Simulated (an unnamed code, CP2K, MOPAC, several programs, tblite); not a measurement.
Energy against volume for RbAgBr2 as one 4-atom ordering (R-3m) on the rocksalt lattice, at fixed shape and fractional coordinates, computed by several methods (PBE and r2SCAN, where shown, with plane waves in the unnamed code); the cell shown is that of r2SCAN. With free coordinates or axes held, a curve is too stiff, and on another method's shape its minimum isn't the method's own volume. The symmetry is R-3m (No. 166, trigonal); a = 4.441 Å, c = 21.960 Å in the conventional setting, 31.26 Å³ an atom. Around Rb lie 6 Br at 3.37 Å; around Ag lie 6 Br at 2.95 Å; around Br lie 3 Ag at 2.95 Å and 3 Rb at 3.37 Å. Values at 0 K without nuclear motion; spin polarisation is off, and the phase may be a hypothetical one. Energies count from each curve's lowest point; fits are third-order Birch-Murnaghan.

```
CELL_PARAMETERS angstrom
2.22068 1.28211 7.31998
-2.22068 1.28211 7.31998
0.00000 -2.56422 7.31998
ATOMIC_POSITIONS crystal
Rb 0.00000 0.00000 0.00000
Ag 0.50000 0.50000 0.50000
Br 0.23351 0.23351 0.23351
Br 0.76649 0.76649 0.76649
```

Question: r2SCAN, on the shape of its own relaxed cell, gives
```
V (Å³/atom)  E (meV/atom)
     29.386         10.65
     30.324          2.54
     31.262          0.00
     32.200          2.11
     33.137          8.07
```
What equilibrium volume and bulk modulus follow?

Answer: V₀ = 31.28 Å³ an atom and B₀ = 26 GPa.

PM7 (MOPAC), on the shape of the cell shown, as a cluster of 108 atoms at the zone centre:
```csv
V (Å³/atom),E (meV/atom)
27.510,424.40
29.386,201.67
31.262,72.81
33.137,24.31
35.013,0.00
```
The lowest point is an end point, so the minimum isn't bracketed.

GFN2-xTB (tblite), on the shape of the cell shown, as a cluster of 108 atoms at the zone centre:
```tsv
V (Å³/atom)	E (meV/atom)
27.510	50.30
29.386	13.18
31.262	0.00
33.137	3.95
35.013	20.20
```
V₀ = 31.68 Å³ an atom and B₀ = 23 GPa.

light PBE (260 eV, its own mesh), on the shape of the cell shown:
```csv
V (Å³/atom),E (meV/atom)
28.761,36.78
30.011,18.17
31.262,2.09
32.512,0.00
33.763,6.79
35.013,12.14
```
The points scatter about a smooth fit, as a low cutoff and a light mesh can make them, so no fit is quoted.

PBE/SZV (CP2K), on the shape of the cell shown:
```tsv
V (Å³/atom)	E (meV/atom)
27.510	193.62
29.386	95.49
31.262	37.59
33.137	8.44
35.013	0.00
```
The lowest point is an end point, so the minimum isn't bracketed.

Wall-clock times, where recorded: PBE single point in the unnamed code (6 runs, 4 atoms), 0.76 to 1.1 s each on 2 threads; r2SCAN single point in the unnamed code (5 runs, 4 atoms), 7.1 to 7.7 s each on 2 threads. They ran on Arm Neoverse V1. The times give a sense of scale, and aren't a controlled comparison. The hosts were shared with other jobs. The unnamed code was a development build.
